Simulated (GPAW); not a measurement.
Write an ASE script for GPAW 26.7.0 that does the following.

- Task: relaxation of cell and atoms
- Functional: revPBE
- Dispersion: D3(op)
- Potentials or basis: the program's PAW data sets (release 1.2.1) made for this functional
- Cutoff: 600 eV
- Basis: pw
- k mesh: 9 × 9 × 9
- Occupations: fermi-dirac, width 0.05 eV
- Spin: no spin polarisation
- Maxiter: 150
- Optimizer: BFGS
- Fmax: 0.02 eV/Å
- Max steps: 60
- Convergence: density=1e-05 forces=0.0001

Crystal: Hf.

```
Hf
1.0
     2.91381    0.00000    0.00000
     0.00000    2.91381    0.00000
     0.00000    0.00000    2.91381
Hf
1
Direct
  0.50000 0.50000 0.50000
```

The cell was built by a generator and needn't be a form met in nature.

These files were run (other wordings do the same):

run.py

```python
from ase import Atoms
from ase.calculators.mixing import SumCalculator
from ase.filters import FrechetCellFilter
from ase.io import write
from ase.optimize import BFGS
from dftd3.ase import DFTD3
from gpaw import GPAW, PW

atoms = Atoms(['Hf'],
              cell=[[2.91381, 0.0, 0.0],
                    [0.0, 2.91381, 0.0],
                    [0.0, 0.0, 2.91381]],
              scaled_positions=[[0.5, 0.5, 0.5]],
              pbc=True)

calc = GPAW(mode=PW(600),
            xc='revPBE',
            kpts={'size': (9, 9, 9), 'gamma': True},
            occupations={'name': 'fermi-dirac', 'width': 0.05},
            nbands=14,
            convergence={'density': 1e-05, 'forces': 0.0001},
            maxiter=150,
            txt='gpaw.txt')
atoms.calc = SumCalculator([calc, DFTD3(method='revpbe', damping='d3op')])
opt = BFGS(FrechetCellFilter(atoms), trajectory='relax.traj', logfile='-')
done = opt.run(fmax=0.02, steps=60)
calc.write('gs.gpw')
write('result.traj', atoms)
print('Converged:', done)
print('Cell:', atoms.cell.cellpar().round(4))
print('Volume:', round(atoms.get_volume(), 4))
print(atoms.get_scaled_positions().round(5))
```

Potentials or basis: the program's PAW data sets (release 1.2.1) made for this functional, pw.

Command:

```console
$ OMP_NUM_THREADS=1 python run.py
```

Results of the run:

The relaxed volume is 24.44 Å³/atom, the relaxed cell is a = 2.902 Å, b = 2.902 Å, c = 2.902 Å, α = 90.00°, β = 90.00°, γ = 90.00° and the space group after relaxing (to 0.05 Å) is Pm-3m (No. 221). The energy gained by relaxing is 0.8 meV/atom, the ionic steps are 3 and the pressure after relaxing is 0.0 GPa. The band gap on the k mesh is none (metal or under the smearing width) and the dispersion energy per atom is -0.489 eV.

Caveat: the real-space grid changes only in steps as the cell moves; pairwise dispersion overbinds metals, which lowers pressure and volume.

Wall time 18 s on 1 thread of Arm Neoverse V2, with other jobs on the host, peak memory 0.15 GiB.
